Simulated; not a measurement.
input.yaml

```yaml
crystal:
  lattice:
    - [-2.5339998703, 2.9140717069, 1.2396605343]
    - [2.9140717069, -2.5339998703, 1.2396605343]
    - [1.7722227569, 1.7722227569, -0.5435582696]
  atoms:
    - { symbol: Rh, position: [0.0101624413, 0.9898375587, 1.0] }
    - { symbol: Rh, position: [0.7398375587, 0.2601624413, 0.5] }
hamiltonian:
  xc: pbesol
  pseudopotentials:
    kind: paw
    paw:
      Rh: "pseudopotentials/Rh.paw"
basis:
  ecutwfc: 420
  fft_grid_basis: typed
kpoints:
  mp_grid: { grid: [14, 14, 13], shift: [0, 0, 0] }
magnetization:
  spin_polarized: false
scf:
  occupations: { method: fermi_dirac, width: 0.1 }
  lower_state_search: "off"
output:
  stress: true
```

and its output:

```
Warning: the record states the generating functional pbe (its physics header spells it `PBE`), which answers neither for hamiltonian.xc's functional nor for the pbesol family's — results may be inconsistent (PPs are generated against a specific XC)
Engine: dft, x86_64-unknown-linux-gnu
Pseudopotentials: kind: paw
Pseudopotential: Rh, paw, valence charge 17, recommended cutoff 420 eV (normal) 
Functional definition: PBEsol
  exchange = pbesol_x
  correlation = pbesol_c
Crystal: 2 atoms, lattice volume = 25.064 Å³
Basis set: ecut = 420 eV, 485 PW (Γ)
Bands: 21, of which v1, the nominal top of the filled ones, is band 17 counted from 1 (16 counted from 0)
Symmetry: 4 space group operations
Space group: C2/c (ITA 15), of the structure as read, at distance tolerance 2.9e-5 Å
k-points: 687 of 2548
Non-local potential: Rh, projectors of the file, l = 0: 3, l = 1: 2, l = 2: 2, l = 3: 1
PAW form: soft (Blöchl's): semilocal exchange-correlation on the pseudo side does not see the compensation charge
PAW frozen core: Rh, regenerated for the run's functional, and the local potential with it (the file was generated under x = pbe(κ = 0.804, μ = 0.2195149727645171), c = pbe(β = 0.06672455060314922))
PAW one-centre angular grid: Rh, 590 points (default); XC on 64 Gauss nodes
Initial density: superposition of atomic densities (neutral atoms: chi_scale 0, normalization atom), corrected by the library's trained network
Initial wavefunctions: pseudopotential atomic-orbital guess
Functional: x = pbesol(κ = 0.804, μ = 0.12345679012345678), c = pbesol(β = 0.046)
SCF iter   1: F=—  HF=-12676.633791 eV  |F-HF|=—  |Δ(HF+E_count)|=         —  Δρ=1.92e-2  dr2=3.78e-2  ethr=1.77e-3  ⟨swp⟩=5.2  Hψ=59736  notcnv=0
SCF iter   2: F=—  HF=-12676.625853 eV  |F-HF|=—  |Δ(HF+E_count)|=   7.94e-3  Δρ=9.19e-3  dr2=8.73e-3  ethr=1.11e-4  ⟨swp⟩=1.3  Hψ=21938  notcnv=0
SCF iter   3: F=—  HF=-12676.623561 eV  |F-HF|=—  |Δ(HF+E_count)|=   2.29e-3  Δρ=8.63e-4  dr2=4.85e-5  ethr=2.57e-5  ⟨swp⟩=2.0  Hψ=20843  notcnv=0
SCF iter   4: F=—  HF=-12676.623610 eV  |F-HF|=—  |Δ(HF+E_count)|=   4.85e-5  Δρ=2.16e-4  dr2=1.16e-5  ethr=1.43e-7  ⟨swp⟩=2.0  Hψ=25656  notcnv=0
SCF iter   5: F=—  HF=-12676.623607 eV  |F-HF|=—  |Δ(HF+E_count)|=   2.94e-6  Δρ=7.81e-5  dr2=1.71e-6  ethr=3.42e-8  ⟨swp⟩=2.0  Hψ=20682  notcnv=0
SCF iter   6: F=-12676.623606 eV  HF=-12676.623606 eV  |F-HF|=2.34e-8  |Δ(HF+E_count)|=   4.46e-7  Δρ=2.05e-5  dr2=3.46e-8  ethr=2.94e-10  ⟨swp⟩=3.0  Hψ=60652  notcnv=0
SCF 1 converged in 6 iterations: F = -12676.623606 eV  dr2 = 3.46e-8
SCF converged after 6 iterations
Free energy (F): -12676.623606 eV
Harris-Foulkes:  -12676.623606 eV  (|F-HF|=2.34e-8)
Internal energy: -12676.559574 eV  (E = F + TS)
E sigma→0 (E₀):  -12676.591590 eV
Entropy (-TS):   -0.064033 eV (-32.016 meV/atom)
Fermi energy:    25.085135 eV
--- Per-component energies (eV) ---
  E_band       = -94.483884
  E_kinetic    = 1157.832258
  E_local      = -2999.751299  (includes V_loc(G=0)·N_el)
  E_nonlocal   = 714.770343
  E_hartree    = 1069.292983
  E_xc         = -444.945023
  E_vxc        = -560.914333  (∫ρ·V_xc dr)
  E_paw        = -7048.912711  (= ΣΔE_a)
  E_vpaw       = -545.013593  (= ΣTr[D̂ρ^β])
  E_aug_tail   = 0.001727  (compensation charges beyond the density's cutoff)
  E_ewald      = -5125.400250
  E_core_change = 0.552399  (= ΣΔE_core)
  E_smearing   = -0.064033  (= −TS)
  E_closure    = 0.000000  (closes the sum)
  Σ components = -12676.623606   (vs F -12676.623606, Δ=0.00e0)
--- Stress (GPa, compression-positive) ---
       48.907072      -2.135775      -0.772706
       -2.135775      48.907072      -0.772706
       -0.772706      -0.772706      41.941492
  P = ⅓ Tr σ = 46.5852 GPa (465.852 kbar)
```

Command:

```sh
dft run input.yaml --threads 2 --pin off --max-ram 5120MiB --backend cpu --events-out ev --progress --plain --runs-dir out
```

On 2 threads of AMD EPYC 7R43 64-Core Processor (Zen 3) (shared host) this took about 14 s of wall time and 25 s of CPU time.
